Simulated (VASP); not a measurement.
Here is a VASP 6.6.1 calculation.

Contents of INCAR:

```
PREC = Accurate
ENCUT = 400
EDIFF = 1E-6
ISMEAR = 0
SIGMA = 0.01
LREAL = False
LASPH = True
NELM = 100
ALGO = Normal
ISIF = 2
LWAVE = False
LCHARG = False
GGA = PE
IVDW = 12
IBRION = 2
NSW = 120
EDIFFG = -0.03
ISYM = 0
```

The input KPOINTS:

```
Automatic mesh
0
Gamma
  1 1 1
```

The input POSCAR:

```
H2O
1.0
   12.0145847441      0.0000000000      0.0000000000
    0.0000000000     12.5145847441      0.0000000000
    0.0000000000      0.0000000000     13.0145847441
O H
1 2
Selective dynamics
Direct
    0.5024678145      0.4982754152      0.5285342228  F F F
    0.4964049317      0.5673680846      0.4971237700  T T T
    0.5011272538      0.4463425152      0.4743420072  T T T
```

Potentials or basis: VASP PAW PBE potentials, release 64 (O, H).

The run is started by

```sh
$ cat potpaw_PBE.64/O/POTCAR potpaw_PBE.64/H/POTCAR > POTCAR
$ mpirun -np 1 vasp_gam > vasp.out
```

(1) Predict the energy gained by relaxing.

(2) What does it give for the dispersion energy per atom?

(3) What does it give for the gap between the frontier levels?

Results:

(1) 3.8 meV/atom.

(2) -0.003 eV.

(3) 6.21 eV.

Timing: the PBE+D3(BJ) relaxation behind this (3 atoms in its input) took 3 min of wall time on one MPI rank of Intel Xeon Platinum 8559C (Emerald Rapids). The host was shared, so the time is rough.
